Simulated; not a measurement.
Theory: DFT PBE, scalar-relativistic, plane waves, PAW. Cutoff 420 eV, Γ-centred meshes of about 0.25 Å⁻¹ or finer for metals and 0.3 Å⁻¹ for insulators (2π included), Gaussian smearing. No spin polarisation.

Temperature and zero-point effects are left out.

Compare these two cells of Ti3Ge4, each relaxed at this level.

A.

```
Ti Ge
1.0
    -3.89227    3.89227    3.89227
     3.89227   -3.89227    3.89227
     3.89227    3.89227   -3.89227
Ti Ge
6 8
Direct
  0.12500 0.75000 0.87500
  0.75000 0.87500 0.12500
  0.62500 0.37500 0.25000
  0.87500 0.12500 0.75000
  0.37500 0.25000 0.62500
  0.25000 0.62500 0.37500
  0.50000 0.00000 0.84249
  0.65751 0.65751 0.65751
  0.34249 0.50000 0.00000
  0.00000 0.34249 0.50000
  0.84249 0.50000 0.00000
  0.00000 0.84249 0.50000
  0.50000 0.00000 0.34249
  0.15751 0.15751 0.15751
```

B.

```
Ti Ge
1.0
     2.98532    0.00000    0.00000
    -1.49266    2.58536    0.00000
     0.00000    0.00000   15.08429
Ti Ge
3 4
Direct
  0.00000 0.00000 0.21738
  0.00000 0.00000 0.78262
  0.00000 0.00000 0.50000
  0.33333 0.66667 0.35911
  0.66667 0.33333 0.64089
  0.66667 0.33333 0.92304
  0.33333 0.66667 0.07696
```

Question: Which is lower in energy, and by how much?

Answer: B is lower, by 8 meV/atom. A has space group I-43d (No. 220), 16.8 Å³/atom and no gap on its mesh; B has space group P-3m1 (No. 164), 16.6 Å³/atom and no gap. Counting Ge atoms around Ti (those within 1.25 times the shortest such distance or 1.15 times the sum of covalent radii, 1.27 where that leaves under three), A has Ti 8 and B has Ti 6. In A, Ti is surrounded by 8 Ge at 2.66–2.73 Å; Ge has 6 Ti at 2.66–2.73 Å and 3 Ge at 2.93 Å. In B, around Ti on a site of symmetry 3m lie 6 Ge at 2.73–2.75 Å and 6 Ti at 2.99 Å; around Ti on a site of symmetry -3m lie 6 Ge at 2.74 Å and 6 Ti at 2.99 Å; around Ge on its first site lie 6 Ti at 2.74–2.75 Å and 6 Ge at 2.99 Å; 1 more site not described. Both come from trial cells of a structure search, whose lowest cell (C2/m, 16.4 Å³/atom) lies 61 meV/atom below the lower of the two.

The k mesh leaves some 4 meV/atom of noise in the energy of each metallic cell. Trial moments fell under 0.15 μB along the way in I-43d and P-3m1; another start might hold them. With atoms moved at random, B came back. A had no clear such test and can be a saddle point. Some candidate types were left out of the draw beforehand, so a known form may be missing.

Wall time of the runs with 7 to 14 atoms in the input, where recorded: PBE single point (2 runs), 12 to 46 s each; PBE cell relaxation (3 runs), 39 s to 4.1 min each. They ran on one thread of Intel Xeon 6975P-C (Granite Rapids). Launch command: `dft run input.yaml --threads 1 --pin off --max-ram 2560MiB --backend cpu --events-out ev --progress --plain --runs-dir out`. This isn't a like-for-like benchmark. The hosts were shared, and the program was a development build.
